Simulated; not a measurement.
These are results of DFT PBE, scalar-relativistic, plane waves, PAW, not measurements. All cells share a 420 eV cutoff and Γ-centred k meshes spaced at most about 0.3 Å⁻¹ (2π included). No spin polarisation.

These are static total energies at zero pressure.

Two relaxed structures of HfHCl₃:

1.

```yaml
crystal:
  lattice:
    - [5.92293, 0.00000, 0.00000]
    - [2.46322, 6.79041, 0.00000]
    - [1.03751, -0.04913, 7.93495]
  atoms:
    - { symbol: Hf, position: [0.23160, 0.01743, 0.86513] }
    - { symbol: Hf, position: [0.76840, 0.98257, 0.13487] }
    - { symbol: H, position: [0.98479, 0.89152, 0.91851] }
    - { symbol: H, position: [0.01521, 0.10848, 0.08149] }
    - { symbol: Cl, position: [0.39894, 0.78079, 0.65284] }
    - { symbol: Cl, position: [0.99985, 0.28234, 0.71915] }
    - { symbol: Cl, position: [0.48321, 0.21719, 0.93243] }
    - { symbol: Cl, position: [0.00015, 0.71766, 0.28085] }
    - { symbol: Cl, position: [0.60106, 0.21921, 0.34717] }
    - { symbol: Cl, position: [0.51679, 0.78281, 0.06757] }
```

2.

```yaml
crystal:
  lattice:
    - [-1.98371, 2.52208, 7.57618]
    - [1.98371, -2.52208, 7.57618]
    - [1.98371, 2.52208, -7.57618]
  atoms:
    - { symbol: Hf, position: [0.00000, 0.00000, 0.00000] }
    - { symbol: H, position: [0.00000, 0.50000, 0.50000] }
    - { symbol: Cl, position: [0.84521, 0.84521, 0.00000] }
    - { symbol: Cl, position: [0.15479, 0.15479, 0.00000] }
    - { symbol: Cl, position: [0.50000, 0.00000, 0.50000] }
```

**Question.** Which is lower in energy, and by how much?

**Answer.** Cell 1 is lower, by 116 meV/atom. Cell 1 has space group P-1 (No. 2), 31.9 Å³/atom and a gap of 3.34 eV on its mesh; cell 2 has space group Immm (No. 71), 30.3 Å³/atom and a gap of 1.83 eV. Counting Cl or H atoms around Hf (for each partner element, those within 1.25 times its shortest distance or 1.15 times the sum of covalent radii, where it is the nearest in units of that sum or under 1.3), cell 1 and cell 2 both have Hf 6. Both come from invented guesses.

Weakly bound directions are ill-defined at this level, which has no dispersion term (P-1, Immm), and this can change margins and order among such cells. Spin–orbit coupling, which can matter for Hf, is left out. Kohn–Sham gaps at this level usually fall short of measured ones. With hydrogen, zero-point motion can shift such differences by 10 meV/atom or more. Cells relaxed within their symmetry can be saddle points.
